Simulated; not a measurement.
**ZrGeS (PbFCl-type structure)**

Level of theory: DFT, PBE, scalar-relativistic, no spin polarisation; plane waves to 420 eV with PAW datasets, Γ-centred 8×8×4 mesh, 0.05 eV Gaussian smearing. The datasets are the program's generated set soft_2.

```xyz
6
Lattice="3.6488 0.0000 0.0000 0.0000 3.6488 0.0000 0.0000 0.0000 8.0888" Properties=species:S:1:pos:R:3 pbc="T T T"
Zr    1.8244    0.0000    2.2314
Zr    0.0000    1.8244    5.8574
Ge    0.0000    0.0000    0.0000
Ge    1.8244    1.8244    0.0000
S     1.8244    0.0000    5.0243
S     0.0000    1.8244    3.0644
```

The start was a prototype's sites filled with these elements; the Crystallography Open Database holds the compound in this structure.

The cell is relaxed to zero pressure at this level.

The cell has space group P4/nmm (read at 0.01 Å). In it the stress is 0.00, 0.00, 0.00, 0.00, 0.00, 0.00 GPa and the largest force component 0.000 eV/Å. Each change below starts from this cell, without further relaxation. Stress is in GPa, positive in compression, in the order xx, yy, zz, yz, xz, xy; energies are counted from the cell above and are free energies with the smearing's entropy, which match forces and stress in a metal.

Q: What happens when atom 5 (S) is moved by 0.05 Å along x?

A: The energy changes by 8.1 meV per cell, and the force on it along the shift is -0.324 eV/Å (−F/u = 6.47 eV/Å²). Stress: 0.03, 0.06, 0.03, 0.00, 0.08, 0.00.
```
atom  Fx (eV/Å)     Fy      Fz
 Zr1      0.009  0.000   0.000
 Zr2      0.209  0.000   0.007
 Ge3      0.016  0.000   0.002
 Ge4     -0.004  0.000   0.000
  S5     -0.324  0.000  -0.006
  S6      0.094  0.000  -0.003
```
In a harmonic crystal the energy would rise by −½F·u = ½ × 6.47 × 0.05² eV = 8.1 meV, which matches.

Q: What happens when atom 3 (Ge) is moved by 0.02 Å along z?

A: The energy changes by 1.6 meV per cell, and the force on it along the shift is -0.158 eV/Å (−F/u = 7.92 eV/Å²). Stress: 0.05, -0.05, 0.01, 0.00, 0.00, 0.00.
| atom | Fx (eV/Å) | Fy | Fz |
| --- | --- | --- | --- |
| Zr1 | 0.000 | 0.000 | 0.070 |
| Zr2 | 0.000 | 0.000 | 0.065 |
| Ge3 | 0.000 | 0.000 | -0.158 |
| Ge4 | 0.000 | 0.000 | -0.009 |
| S5 | 0.000 | 0.000 | 0.017 |
| S6 | 0.000 | 0.000 | 0.016 |
In a harmonic crystal the energy would rise by −½F·u = ½ × 7.92 × 0.02² eV = 1.6 meV, which matches.

Q: A single strain component, atoms carried along, gave the stress 0.01, 0.00, 0.02, 0.00, -0.81, 0.00. Which component, and about how large?

A: An engineering strain of 1 % in xz; the energy changes by 2.7 meV per cell.

Q: A single strain component, atoms carried along, gave the stress 0.03, 0.03, 0.01, 0.00, 0.00, 1.13. Which component, and about how large?

A: An engineering strain of -1 % in xy; the energy changes by 3.8 meV per cell.

Q: All atoms and the cell are disturbed at random:
```
CELL_PARAMETERS angstrom
3.62127 0.01608 0.01359
0.01608 3.66075 0.05713
0.03013 0.12665 8.03108
ATOMIC_POSITIONS crystal
Zr 0.46892 0.00065 0.29491
Zr 0.02187 0.50578 0.72678
Ge 0.97128 0.98336 0.00025
Ge 0.50695 0.50027 0.98561
S 0.50912 0.99403 0.60003
S 0.02185 0.51591 0.39242
```
Give the energy change, the stress and the forces.

A: 717.7 meV per cell; stress 4.62, 2.39, 6.24, -1.69, 0.72, 0.57 GPa.
```
atom  Fx (eV/Å)      Fy      Fz
 Zr1      0.993   0.245  -2.743
 Zr2     -0.398  -0.194  -1.078
 Ge3      0.644   0.483   0.495
 Ge4     -0.497  -0.335   1.174
  S5      0.300   0.336   2.738
  S6     -1.043  -0.536  -0.585
```

Q: All atoms and the cell are disturbed at random:
```
CELL_PARAMETERS angstrom
3.66484 -0.00712 0.01913
-0.00712 3.61927 0.03211
0.04240 0.07119 8.17151
ATOMIC_POSITIONS crystal
Zr 0.50868 0.03410 0.27763
Zr 0.01383 0.50198 0.72190
Ge 0.98652 0.00141 0.99259
Ge 0.46241 0.48629 0.99443
S 0.49807 0.01070 0.64310
S 0.03050 0.46552 0.37035
```
Give the energy change, the stress and the forces.

A: 537.9 meV per cell; stress 2.29, 3.76, -0.59, -1.20, -0.78, -0.43 GPa.
| atom | Fx (eV/Å) | Fy | Fz |
| --- | --- | --- | --- |
| Zr1 | 0.332 | -1.669 | -0.757 |
| Zr2 | -0.656 | 0.238 | 0.370 |
| Ge3 | -0.350 | -0.353 | 0.500 |
| Ge4 | 0.989 | 0.639 | 0.408 |
| S5 | 0.493 | -0.382 | -1.289 |
| S6 | -0.807 | 1.527 | 0.767 |

Run times: 7 timed runs behind this (PBE single point; inputs of 6 atoms) needed 4.3 to 28 s of wall time each (median 13 s), on 4 threads of Arm Neoverse V1. Launch command: `dft run input.yaml --threads 4 --pin off --max-ram 7168MiB --backend cpu --events-out ev --progress --plain --runs-dir out`. The hosts were shared, so the times are rough. The program was a development build.
